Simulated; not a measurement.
All numbers below come from DFT PBE, scalar-relativistic, plane waves, PAW. Settings: cutoff 420 eV, Γ-centred meshes spaced at most about 0.3 Å⁻¹, and about 0.25 Å⁻¹ or finer for metals (2π included), Gaussian smearing. No spin polarisation.

All energies are static (0 K, no zero-point motion).

Two relaxed structures of Cd₂Te:

A.

```yaml
crystal:
  lattice:
    - [2.21651, 1.27970, 5.18801]
    - [-2.21651, 1.27970, 5.18801]
    - [0.00000, -2.55940, 5.18801]
  atoms:
    - { symbol: Cd, position: [0.22165, 0.22165, 0.22165] }
    - { symbol: Cd, position: [0.77835, 0.77835, 0.77835] }
    - { symbol: Te, position: [0.00000, 0.00000, 0.00000] }
```

B.

```yaml
crystal:
  lattice:
    - [2.57429, 1.48626, 7.64957]
    - [-2.57429, 1.48626, 7.64957]
    - [0.00000, -2.97253, 7.64957]
  atoms:
    - { symbol: Cd, position: [0.85432, 0.50000, 0.14568] }
    - { symbol: Cd, position: [0.50000, 0.14568, 0.85432] }
    - { symbol: Cd, position: [0.14568, 0.85432, 0.50000] }
    - { symbol: Cd, position: [0.00000, 0.00000, 0.00000] }
    - { symbol: Te, position: [0.39186, 0.39186, 0.39186] }
    - { symbol: Te, position: [0.60814, 0.60814, 0.60814] }
```

Problem. Which is lower in energy, and by how much?

Solution. B is lower, by 33 meV/atom. A has space group R-3m (No. 166), 29.4 Å³/atom and no gap on its mesh; B has space group R32 (No. 155), 29.3 Å³/atom and no gap. Counting Te atoms around Cd (those within 1.25 times the shortest such distance or 1.15 times the sum of covalent radii; a plus sign parts nearer from farther groups; a slash parts the counts of unlike sites), A has Cd 3+1 and B has Cd 2/6. In A, around Cd lie 3 Cd at 3.08 Å, 3 Te at 3.09 Å and 1 Te at 3.45 Å; around Te lie 6 Cd at 3.09 Å and 2 Cd at 3.45 Å. In B, Cd on a site of symmetry 2 has 4 Cd at 2.88 Å, 2 Te at 3.08 Å and 2 Cd at 3.16 Å; Cd on a site of symmetry 32 has 6 Te at 3.26 Å; around Te lie 6 Cd at 3.08–3.26 Å. Both come from invented guesses. The lowest form computed isn't among them: it has the anti-cadmium iodide type, space group P-3m1 (No. 164), 28.5 Å³/atom and lies 18 meV/atom below the best shown.

Spin–orbit coupling, which can matter for Te, is left out. Cells relaxed within their symmetry can be saddle points. Some types were kept out of the candidates beforehand, so the set may lack a known form.
